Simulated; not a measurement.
## Ni, omega (AlB2-type): geometry optimisation

These are results of DFT, PBE, plane waves (420 eV) with PAW, scalar-relativistic, not measurements.

k-point mesh 9×9×13, Fermi-Dirac smearing 0.05 eV, starting moments 0.80 ×3 μB. Cell and atoms relax.

Starting structure:

```yaml
crystal:
  lattice:
    - [3.9540713024, 0.0, 0.0]
    - [-1.9770356512, 3.4243261962, 0.0]
    - [0.0, 0.0, 2.4238457083]
  atoms:
    - { symbol: Ni, position: [0.0, 0.0, 0.0], spin: 0.8 }
    - { symbol: Ni, position: [0.3333333333, 0.6666666667, 0.5], spin: 0.8 }
    - { symbol: Ni, position: [0.6666666667, 0.3333333333, 0.5], spin: 0.8 }
hamiltonian:
  xc: pbe
  pseudopotentials:
    kind: paw
    paw:
      Ni: "pseudopotentials/Ni.paw"
basis:
  ecutwfc: 420
  fft_grid_basis: typed
kpoints:
  mp_grid: { grid: [9, 9, 13], shift: [0, 0, 0] }
magnetization:
  spin_polarized: true
scf:
  occupations: { method: fermi_dirac, width: 0.05 }
relax:
  max_steps: 60
  f_tol: 0.01
  cell: {}
output:
  write_density: true
  write_potential: true
  elf: true
  volumetric_format: npy
```

Task: What cell does the relaxation end in?

Result: P6/mmm (spin ignored) with a = 3.991 Å, c = 2.419 Å (c/a = 0.606); 11.12 Å³ per atom against 10.94 at the start (1.7 %).

Task: How much energy does the relaxation gain?

Result: 2.8 meV per atom.

Task: Which magnetic state does it end in?

Result: ferromagnetic, net 0.65 μB per atom; moments 0.70 ×2, 0.65 μB.

The PBE relaxation behind this (3 atoms in its input) took 2.1 min of wall time on one thread of Intel Xeon Platinum 8259CL (Skylake/Cascade Lake). Command: `dft run input.yaml --threads 1 --pin off --max-ram 3584MiB --backend cpu --events-out ev --progress --plain --runs-dir out`. The host was shared, so the time is rough. The program was a development build.
